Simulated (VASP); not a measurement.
CuI:

```
Cu I
1.0
     0.00000    2.82651    2.82651
     2.82651    0.00000    2.82651
     2.82651    2.82651    0.00000
Cu I
1 1
Direct
  0.00000 0.00000 0.00000
  0.50000 0.50000 0.50000
```

The cell was built by a generator and needn't be a form met in nature.

```yaml
Program: VASP 6.6.1
Task: relaxation of cell and atoms
Functional: PBE
Potentials_or_basis: VASP PAW PBE potentials, release 64 (Cu, I)
Cutoff: 600 eV
k_mesh: 8 × 8 × 8
Occupations: fermi-dirac, width 0.02 eV
Spin: no spin polarisation
```

At the start: pressure 2.5 GPa; volume 22.58 Å³/atom.

How do energy, volume and symmetry change on relaxing?

Over 3 steps the energy falls by 7.5 meV/atom and the volume is 23.66 Å³/atom (+4.8 %); space group Fm-3m (No. 225, to 0.05 Å).

The path:
| step | energy change (eV) | largest force (eV/Å) | pressure (GPa) | volume (Å³) |
| --- | --- | --- | --- | --- |
| 1 | 0.0000 | 0.0000 | 2.51 | 45.16 |
| 2 | -0.0149 | 0.0000 | -0.15 | 47.52 |
| 3 | -0.0150 | 0.0000 | -0.02 | 47.31 |

Final structure:
```
Cu I
1.0
     0.00000    2.87064    2.87064
     2.87064    0.00000    2.87064
     2.87064    2.87064    0.00000
Cu I
1 1
Direct
  0.00000 0.00000 0.00000
  0.50000 0.50000 0.50000
```

Caveat: the run has no spin polarisation.

The PBE cell relaxation behind this (2 atoms in its input) took 26 s on one MPI rank of Intel Xeon Platinum 8488C (Sapphire Rapids). The command was `mpirun -np 1 vasp_std > vasp.out`. The host was shared with other jobs.
